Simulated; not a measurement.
# CuO (P6_3mc): further runs

The runs below take CuO through band structure, with RPBE, r2SCAN+U, PBE, PBE+U.

Everything below comes from runs of the program. Logs are shortened: lines on timing, memory, paths and dates and some standing lists are left out, and cuts for length are marked.

**1. The crystal as given**

The structure is hexagonal, space group P6_3mc (No. 186). Conventional cell: a = 3.288 Å, b = 3.288 Å, c = 5.385 Å, α = 90.00°, β = 90.00°, γ = 120.00°. Cu (site symmetry 3m) is surrounded by 4 O at 2.01 to 2.02 Å. O (site symmetry 3m) has 4 Cu at 2.01 to 2.02 Å as nearest neighbours.

Measurements of this composition are mostly on another form, of space group No. 15.

**2. Band structure, RPBE**

Input file input.yaml:

```yaml
crystal:
  lattice:
    - [3.28802443, 0.0, 0.0]
    - [-1.64401221, 2.84751268, 0.0]
    - [0.0, 0.0, 5.38502486]
  atoms:
    - { symbol: Cu, position: [0.6666666667, 0.3333333333, 0.0] }
    - { symbol: Cu, position: [0.3333333333, 0.6666666667, 0.5] }
    - { symbol: O, position: [0.6666666667, 0.3333333333, 0.6252] }
    - { symbol: O, position: [0.3333333333, 0.6666666667, 0.1252] }
hamiltonian:
  xc: rpbe
  pseudopotentials: { kind: paw }
kpoints:
  mp_grid: { grid: [9, 9, 5] }
  band_path:
    path:
      - [[0.0, 0.0, 0.0], [0.5, 0.0, 0.0], [0.3333333333, 0.3333333333, 0.0], [0.0, 0.0, 0.0], [0.0, 0.0, 0.5], [0.5, 0.0, 0.5], [0.3333333333, 0.3333333333, 0.5], [0.0, 0.0, 0.5]]
      - [[0.5, 0.0, 0.5], [0.5, 0.0, 0.0]]
      - [[0.3333333333, 0.3333333333, 0.0], [0.3333333333, 0.3333333333, 0.5]]
    npoints: 14
scf:
  occupations: { method: fermi_dirac, width: 0.05 }
  n_extra_bands: 10
output:
  forces: true
  stress: true
  eigenvalues: true
  fatbands: false
```

Potentials or basis: built-in PAW.

The run is started by

```console
dft run input.yaml --threads 2 --pin off --max-ram 5632MiB --backend cpu --events-out ev --progress --plain --runs-dir out
```

Output:

```text
Warning: RAYON_NUM_THREADS=2 ignored (pool sized by the plan → 2); use --threads N
scf.n_extra_bands = 10 over 25 filled bands (N_el = 50.0): the run solves 35 bands
Engine: dft, aarch64-unknown-linux-gnu
Pseudopotentials: kind: paw
Pseudopotential: Cu, paw, valence charge 19, recommended cutoff 420 eV (normal), Cu.paw
Pseudopotential: O, paw, valence charge 6, recommended cutoff 420 eV (normal), O.paw
Functional definition: RPBE
  parameter kappa = 0.804
  parameter beta = 0.06672455060314922
  exchange = rpbe_x(kappa = kappa, mu = beta*pi^2/3)
  correlation = pbe_c(beta = beta)
Crystal: 4 atoms, lattice volume = 50.418 Å³
Basis set: ecut = 420 eV, 989 PW (Γ), exchange–correlation on 48×48×72 points (8 copies of the dense FFT grid, shifted against one another)
Bands: 35, of which v1, the nominal top of the filled ones, is band 25 counted from 1 (24 counted from 0)
Symmetry: 12 space group operations
Space group: P63mc (ITA 186), of the structure as read, at distance tolerance 3.7e-5 Å
k-points: 36 of 405 (time reversal used)
Non-local potential: Cu, projectors of the file, l = 0: 3, l = 1: 2, l = 2: 3, l = 3: 1
Non-local potential: O, projectors of the file, l = 0: 2, l = 1: 2, l = 2: 1
PAW form: soft (Blöchl's): semilocal exchange-correlation on the pseudo side does not see the compensation charge
PAW frozen core: Cu, regenerated for the run's functional, and the local potential with it (the file was generated under x = pbe(κ = 0.804, μ = 0.2195149727645171), c = pbe(β = 0.06672455060314922))
PAW frozen core: O, regenerated for the run's functional, and the local potential with it (the file was generated under x = pbe(κ = 0.804, μ = 0.2195149727645171), c = pbe(β = 0.06672455060314922))
PAW one-centre angular grid: Cu, 590 points (default); XC on 64 Gauss nodes
PAW one-centre angular grid: O, 110 points (default); XC on 64 Gauss nodes
Initial density: superposition of atomic densities (neutral atoms: chi_scale 0, normalization atom), corrected by the library's trained network
Initial wavefunctions: pseudopotential atomic-orbital guess
Functional: x = rpbe, c = pbe(β = 0.06672455060314922)
SCF iter   1: F=—  HF=-14395.814146 eV  |F-HF|=—  |Δ(HF+E_count)|=         —  Δρ=8.58e-3  dr2=4.12e-2  ethr=1.77e-3  ⟨swp⟩=5.2  Hψ=4700  notcnv=0  defer=12
preconditioner: auto → LDOS  [metal: Δε(μ)=0.021 eV  Ē_g=14.167 eV  σ=0.050 eV  W_gap=0.10  n_scr=22 (ndim 8)  ℏωp=30.5 eV  f_vac=0.110  D(μ)=6.41/eV (n_scr^D=98)  β→1.0]
SCF iter   2: F=—  HF=-14395.815966 eV  |F-HF|=—  |Δ(HF+E_count)|=   1.82e-3  Δρ=1.22e-2  dr2=4.15e-2  ethr=8.23e-5  ⟨swp⟩=2.4  Hψ=2499  notcnv=0  defer=99
SCF iter   3: F=—  HF=-14395.805997 eV  |F-HF|=—  |Δ(HF+E_count)|=   9.97e-3  Δρ=3.48e-3  dr2=5.75e-3  ethr=8.23e-5  ⟨swp⟩=2.1  Hψ=1933  notcnv=0  defer=99
SCF iter   4: F=—  HF=-14395.806760 eV  |F-HF|=—  |Δ(HF+E_count)|=   7.63e-4  Δρ=4.19e-3  dr2=6.05e-3  ethr=1.15e-5  ⟨swp⟩=2.3  Hψ=1780  notcnv=0  defer=99
SCF iter   5: F=—  HF=-14395.805682 eV  |F-HF|=—  |Δ(HF+E_count)|=   1.08e-3  Δρ=1.39e-3  dr2=7.05e-4  ethr=1.15e-5  ⟨swp⟩=2.1  Hψ=1467  notcnv=0  defer=99
SCF iter   6: F=—  HF=-14395.805573 eV  |F-HF|=—  |Δ(HF+E_count)|=   1.09e-4  Δρ=2.22e-4  dr2=1.85e-5  ethr=1.41e-6  ⟨swp⟩=2.2  Hψ=1426  notcnv=0  defer=99
SCF iter   7: F=—  HF=-14395.805722 eV  |F-HF|=—  |Δ(HF+E_count)|=   1.49e-4  Δρ=3.03e-5  dr2=2.06e-7  ethr=3.71e-8  ⟨swp⟩=2.0  Hψ=1774  notcnv=0  defer=99
SCF iter   8: F=-14395.805722 eV  HF=-14395.805722 eV  |F-HF|=1.96e-8  |Δ(HF+E_count)|=   5.40e-7  Δρ=7.16e-6  dr2=1.15e-8  ethr=2.00e-10  ⟨swp⟩=8.1  Hψ=5994  notcnv=0
SCF 1 converged in 8 iterations: F = -14395.805722 eV  dr2 = 1.15e-8
NSCF: frozen V_eff on 129 k-points
SCF converged after 8 iterations
Free energy (F): -14395.805722 eV
Harris-Foulkes:  -14395.805722 eV  (|F-HF|=1.96e-8)
Internal energy: -14395.754935 eV  (E = F + TS)
E sigma→0 (E₀):  -14395.780329 eV
Entropy (-TS):   -0.050787 eV (-12.697 meV/atom)
Fermi energy:    8.523511 eV
--- Per-component energies (eV) ---
  E_band       = -1001.558495
  E_kinetic    = 935.828470
  E_local      = -10653.405395  (includes V_loc(G=0)·N_el)
  E_nonlocal   = 879.995689
  E_hartree    = 4610.432379
  E_xc         = -321.551970
  E_vxc        = -411.364414  (∫ρ·V_xc dr)
  E_paw        = -3655.689620  (= ΣΔE_a)
  E_vpaw       = -973.474906  (= ΣTr[D̂ρ^β])
  E_aug_tail   = 0.005537  (compensation charges beyond the density's cutoff)
  E_ewald      = -6191.243701
  E_core_change = -0.126325  (= ΣΔE_core)
  E_smearing   = -0.050787  (= −TS)
  E_closure    = 0.000000  (closes the sum)
  Σ components = -14395.805722   (vs F -14395.805722, Δ=0.00e0)
--- Forces (eV/Å), atoms counted from 1 ---
  atom   1  Cu     0.00000000    -0.00000000    -0.07570953
  atom   2  Cu    -0.00000000     0.00000000    -0.07570953
  atom   3  O     -0.00000000     0.00000000     0.07570671
  atom   4  O      0.00000000     0.00000000     0.07570671
  max |Σ_I F_I| component: 5.63e-6 eV/Å
--- Stress (GPa, compression-positive) ---
       -5.192436       0.000000      -0.000000
        0.000000      -5.192436       0.000000
       -0.000000       0.000000      -3.823637
  P = ⅓ Tr σ = -4.7362 GPa (-47.362 kbar)
--- Band table (eV; the first three rows and the last of 36) ---
  k-point 0: bands = ["-103.5195", "-103.5192", "-60.8295", "-60.8295", "-60.8288", "-60.8288", "-60.8042", "-60.7999", "-9.8878", "-9.3524", "3.1350", "4.1844", "4.1844", "4.1982", "4.3754", "4.3754", "6.5876", "6.5876", "6.8502", "6.8502", "6.9464", "8.5455", "8.5455", "9.1537", "9.2593", "9.2593", "9.5363", "14.2453", "16.3279", "22.0657", "22.0657", "22.6458", "23.1406", "23.1406", "25.3249"]
  k-point 1: bands = ["-103.5195", "-103.5192", "-60.8294", "-60.8294", "-60.8289", "-60.8289", "-60.8038", "-60.8003", "-9.8385", "-9.4054", "3.1838", "4.0338", "4.1963", "4.1963", "4.3499", "4.3499", "6.6198", "6.6198", "6.8346", "6.8346", "7.1420", "8.6113", "8.6113", "8.7025", "9.1905", "9.1905", "10.2327", "13.6672", "16.8961", "21.4964", "22.0693", "22.0693", "22.9045", "22.9045", "25.7983"]
  k-point 2: bands = ["-103.5195", "-103.5193", "-60.8293", "-60.8293", "-60.8291", "-60.8291", "-60.8027", "-60.8014", "-9.7077", "-9.5423", "3.3612", "3.6800", "4.2332", "4.2332", "4.2915", "4.2915", "6.6984", "6.6984", "6.7819", "6.7819", "7.6193", "8.1737", "8.7880", "8.7880", "9.0101", "9.0101", "11.3371", "12.5520", "18.0810", "19.6577", "22.1689", "22.1689", "22.4712", "22.4712", "26.5425"]
  k-point 35: bands = ["-103.5192", "-103.5192", "-60.8318", "-60.8318", "-60.8315", "-60.8312", "-60.8017", "-60.8017", "-9.2283", "-9.2283", "3.5606", "3.5606", "3.9254", "3.9347", "4.7544", "4.7544", "6.4976", "6.5598", "6.9111", "6.9111", "7.1649", "7.1649", "7.3188", "7.5924", "8.1045", "8.1045", "16.6067", "16.6187", "16.7453", "16.7453", "17.6470", "17.6470", "23.2306", "24.5072", "24.5072"]
```

bands.tsv:

```text
# k_distance	band_0	band_1	band_2	band_3	band_4	band_5	band_6	band_7	band_8	band_9	band_10	band_11	band_12	band_13	band_14	band_15	band_16	band_17	band_18	band_19	band_20	band_21	band_22	band_23	band_24	band_25	band_26	band_27	band_28	band_29	band_30	band_31	band_32	band_33	band_34
[... 149 lines left out ...]
7.778595	-112.042710	-112.042710	-69.355321	-69.355321	-69.354852	-69.354852	-69.325181	-69.325181	-17.751291	-17.751291	-4.998234	-4.998234	-4.593828	-4.593828	-3.754718	-3.754718	-1.994035	-1.994035	-1.555097	-1.555097	-1.390953	-1.390953	-1.071226	-1.071226	-0.398918	-0.398918	8.089081	8.089081	8.364289	8.364289	8.873691	8.873691	15.594102	15.594102	16.216350
```

Wall time 6.6 s (2 threads of Arm Neoverse V2, shared host); peak memory 0.36 GiB.

What came out:

```
Free energy            : -14395.8057 eV
Pressure               : -4.7 GPa
Largest force          : 0.076 eV/Å
Band gap on the k mesh : none (metal or under the smearing width)
```

Forces in eV/Å, atoms in the order of the input:
```
Cu   0.000  0.000 -0.076
Cu   0.000  0.000 -0.076
O    0.000  0.000  0.076
O    0.000  0.000  0.076
```

Stress tensor (GPa, compression positive):
```
-5.19  0.00  0.00
 0.00 -5.19  0.00
 0.00  0.00 -3.82
```

Levels at the corners of the path, in eV from the Fermi level:
```csv
point,band 23,band 24,band 25,band 26,band 27,band 28,band 29,band 30
Γ,0.02,0.63,0.74,0.74,1.01,5.72,7.80,13.54
M,-1.15,-1.03,-0.16,0.02,6.00,6.95,7.87,9.05
K,-1.25,-0.59,-0.58,-0.58,7.82,7.82,8.07,8.11
Γ,0.02,0.63,0.74,0.74,1.01,5.72,7.80,13.54
A,0.38,0.38,0.38,0.38,3.42,3.42,10.30,10.30
L,-0.46,-0.46,-0.44,-0.44,6.10,6.10,8.33,8.33
H,-1.07,-1.07,-0.40,-0.40,8.09,8.09,8.36,8.36
A,0.38,0.38,0.38,0.38,3.42,3.42,10.30,10.30
L,-0.46,-0.46,-0.44,-0.44,6.10,6.10,8.33,8.33
M,-1.15,-1.03,-0.16,0.02,6.00,6.95,7.87,9.05
K,-1.25,-0.59,-0.58,-0.58,7.82,7.82,8.07,8.11
H,-1.07,-1.07,-0.40,-0.40,8.09,8.09,8.36,8.36
```

Caveat: the pressure holds a Pulay correction of +0.5 GPa for the finite cutoff; the run has no spin polarisation; semilocal functionals often make such compounds metallic where correlation or magnetic order opens a gap, which also shifts bond lengths; the PAW data sets come from PBE, with cores solved anew for the run's functional, which leaves a small shift of forces and pressure. With open d or f shells a metallic result of RPBE can be an artefact of self-interaction; +U or a hybrid may open a gap.

**3. Band structure, r2SCAN+U**

input.yaml, as its differences from that of step 2:

```diff
@@ -11,4 +11,5 @@
 hamiltonian:
-  xc: rpbe
+  xc: r2scan
   pseudopotentials: { kind: paw }
+  hubbard: { sites: [{ species: Cu, l: d, u_eff: 5.3 }] }
 kpoints:
@@ -29 +30,5 @@
   fatbands: false
+  write_density: true
+  write_potential: true
+  elf: true
+  volumetric_format: npy
```

Potentials or basis: built-in PAW.

The run is started by

```console
dft run input.yaml --threads 2 --pin off --max-ram 5632MiB --backend cpu --events-out ev --progress --plain --runs-dir out
```

Run time: 16 s. Hardware: 2 threads of Arm Neoverse V2, shared host; peak memory 0.56 GiB.

The run converged. Its results:

```
Free energy            : -14393.6570 eV
Pressure               : -11.6 GPa
Largest force          : 0.054 eV/Å
Band gap on the k mesh : none (metal or under the smearing width)
```

Forces on the atoms (eV/Å):
```
Cu   0.000  0.000 -0.053
Cu   0.000  0.000 -0.053
O    0.000  0.000  0.054
O    0.000  0.000  0.054
```

Stress tensor (GPa, compression positive):
```
-12.31   0.00   0.00
  0.00 -12.31   0.00
  0.00   0.00 -10.23
```

Levels at the corners of the path, in eV from the Fermi level:
```
point  band 24  band 25  band 26  band 27  band 28  band 29
    Γ     0.71     0.85     0.85     2.19     7.11     9.00
    M    -1.24    -0.25     0.05     7.37     8.11     9.17
    K    -0.82    -0.82    -0.67     9.25     9.25     9.28
    Γ     0.71     0.85     0.85     2.19     7.11     9.00
    A     0.46     0.46     0.46     4.56     4.56    11.76
    L    -0.53    -0.51    -0.51     7.40     7.40     9.69
    H    -1.38    -0.47    -0.47     9.29     9.29     9.85
    A     0.46     0.46     0.46     4.56     4.56    11.76
    L    -0.53    -0.51    -0.51     7.40     7.40     9.69
    M    -1.24    -0.25     0.05     7.37     8.11     9.17
    K    -0.82    -0.82    -0.67     9.25     9.25     9.28
    H    -1.38    -0.47    -0.47     9.29     9.29     9.85
```

Eigenvalues of the final occupation matrices:
```
  site  spin  trace               eigenvalues
site 1     1   4.78  0.93 0.93 0.94 0.99 0.99
site 2     1   4.78  0.93 0.93 0.94 0.99 0.99
```

Caveat: the run has no spin polarisation; U without spin polarisation on a metal has little footing; the PAW data sets come from PBE, with cores solved anew for the run's functional, which leaves a small shift of forces and pressure.

**4. Band structure, PBE**

input.yaml, as its differences from that of step 3:

```diff
@@ -11,5 +11,4 @@
 hamiltonian:
-  xc: r2scan
+  xc: pbe
   pseudopotentials: { kind: paw }
-  hubbard: { sites: [{ species: Cu, l: d, u_eff: 5.3 }] }
 kpoints:
@@ -30,5 +29 @@
   fatbands: false
-  write_density: true
-  write_potential: true
-  elf: true
-  volumetric_format: npy
```

Potentials or basis: built-in PAW.

The run is started by

```console
dft run input.yaml --threads 2 --pin off --max-ram 5632MiB --backend cpu --events-out ev --progress --plain --runs-dir out
```

Output:

```text
Warning: RAYON_NUM_THREADS=2 ignored (pool sized by the plan → 2); use --threads N
scf.n_extra_bands = 10 over 25 filled bands (N_el = 50.0): the run solves 35 bands
[... 4 set-up lines as earlier in the session ...]
Functional definition: PBE
[... 59 lines left out ...]
        0.000000      -9.588412       0.000000
       -0.000000       0.000000      -8.199893
  P = ⅓ Tr σ = -9.1256 GPa (-91.256 kbar)
--- Band table (eV; the first three rows and the last of 36) ---
  k-point 0: bands = ["-103.5710", "-103.5707", "-60.9566", "-60.9566", "-60.9559", "-60.9559", "-60.9308", "-60.9265", "-9.9799", "-9.4314", "2.9182", "3.9936", "3.9936", "4.0077", "4.1849", "4.1849", "6.3953", "6.3953", "6.6597", "6.6597", "6.7521", "8.3578", "8.3578", "8.9668", "9.0735", "9.0735", "9.2500", "13.9530", "16.0256", "21.7675", "21.7675", "22.3392", "22.8455", "22.8455", "24.9891"]
  k-point 1: bands = ["-103.5710", "-103.5708", "-60.9566", "-60.9566", "-60.9560", "-60.9560", "-60.9304", "-60.9269", "-9.9295", "-9.4857", "2.9687", "3.8390", "4.0054", "4.0054", "4.1592", "4.1592", "6.4279", "6.4279", "6.6442", "6.6442", "6.9481", "8.4236", "8.4236", "8.4964", "9.0044", "9.0044", "9.9674", "13.3782", "16.5922", "21.1894", "21.7723", "21.7723", "22.6100", "22.6100", "25.4509"]
  k-point 2: bands = ["-103.5710", "-103.5708", "-60.9564", "-60.9564", "-60.9562", "-60.9562", "-60.9293", "-60.9280", "-9.7955", "-9.6261", "3.1509", "3.4769", "4.0422", "4.0422", "4.1007", "4.1007", "6.5073", "6.5073", "6.5914", "6.5914", "7.4253", "7.9758", "8.6005", "8.6005", "8.8232", "8.8232", "11.0642", "12.2704", "17.7747", "19.3502", "21.8738", "21.8738", "22.1771", "22.1771", "26.1822"]
  k-point 35: bands = ["-103.5707", "-103.5707", "-60.9589", "-60.9589", "-60.9587", "-60.9583", "-60.9282", "-60.9282", "-9.3040", "-9.3040", "3.3535", "3.3535", "3.7237", "3.7298", "4.5646", "4.5646", "6.2964", "6.3608", "6.7185", "6.7185", "6.9736", "6.9736", "7.1248", "7.3970", "7.9148", "7.9148", "16.2975", "16.3070", "16.4638", "16.4638", "17.3575", "17.3575", "22.8835", "24.2065", "24.2065"]
```

bands.tsv:

```text
# k_distance	band_0	band_1	band_2	band_3	band_4	band_5	band_6	band_7	band_8	band_9	band_10	band_11	band_12	band_13	band_14	band_15	band_16	band_17	band_18	band_19	band_20	band_21	band_22	band_23	band_24	band_25	band_26	band_27	band_28	band_29	band_30	band_31	band_32	band_33	band_34
[... 149 lines left out ...]
7.778595	-111.904623	-111.904623	-69.292854	-69.292854	-69.292388	-69.292388	-69.262154	-69.262154	-17.637369	-17.637369	-5.016195	-5.016195	-4.607451	-4.607451	-3.754736	-3.754736	-2.004569	-2.004569	-1.557416	-1.557416	-1.392862	-1.392862	-1.076414	-1.076414	-0.398921	-0.398921	7.968071	7.968071	8.273099	8.273099	8.772834	8.772834	15.442926	15.442926	16.104212
```

Wall time 6.4 s (2 threads of Arm Neoverse V2, shared host); peak memory 0.36 GiB.

What came out:

* Free energy: -14381.7944 eV
* Pressure: -9.1 GPa
* Largest force: 0.074 eV/Å
* Band gap on the k mesh: none (metal or under the smearing width)

Forces in eV/Å, atoms in the order of the input:
```
Cu   0.000  0.000 -0.074
Cu   0.000  0.000 -0.074
O    0.000  0.000  0.074
O    0.000  0.000  0.074
```

Stress tensor (GPa, compression positive):
```
-9.59  0.00  0.00
 0.00 -9.59  0.00
 0.00  0.00 -8.20
```

Levels at the corners of the path, in eV from the Fermi level:
```
point  band 24  band 25  band 26  band 27  band 28  band 29
    Γ     0.63     0.74     0.74     0.92     5.62     7.69
    M    -1.03    -0.16     0.02     5.91     6.83     7.76
    K    -0.60    -0.59    -0.59     7.73     7.73     7.96
    Γ     0.63     0.74     0.74     0.92     5.62     7.69
    A     0.38     0.38     0.38     3.33     3.33    10.18
    L    -0.46    -0.44    -0.44     6.00     6.00     8.23
    H    -1.08    -0.40    -0.40     7.97     7.97     8.27
    A     0.38     0.38     0.38     3.33     3.33    10.18
    L    -0.46    -0.44    -0.44     6.00     6.00     8.23
    M    -1.03    -0.16     0.02     5.91     6.83     7.76
    K    -0.60    -0.59    -0.59     7.73     7.73     7.96
    H    -1.08    -0.40    -0.40     7.97     7.97     8.27
```

Caveat: the pressure holds a Pulay correction of +0.6 GPa for the finite cutoff; the run has no spin polarisation; semilocal functionals often make such compounds metallic where correlation or magnetic order opens a gap, which also shifts bond lengths. With open d or f shells a metallic result of PBE can be an artefact of self-interaction; +U or a hybrid may open a gap.

(Part 1 of 2 ends here.)
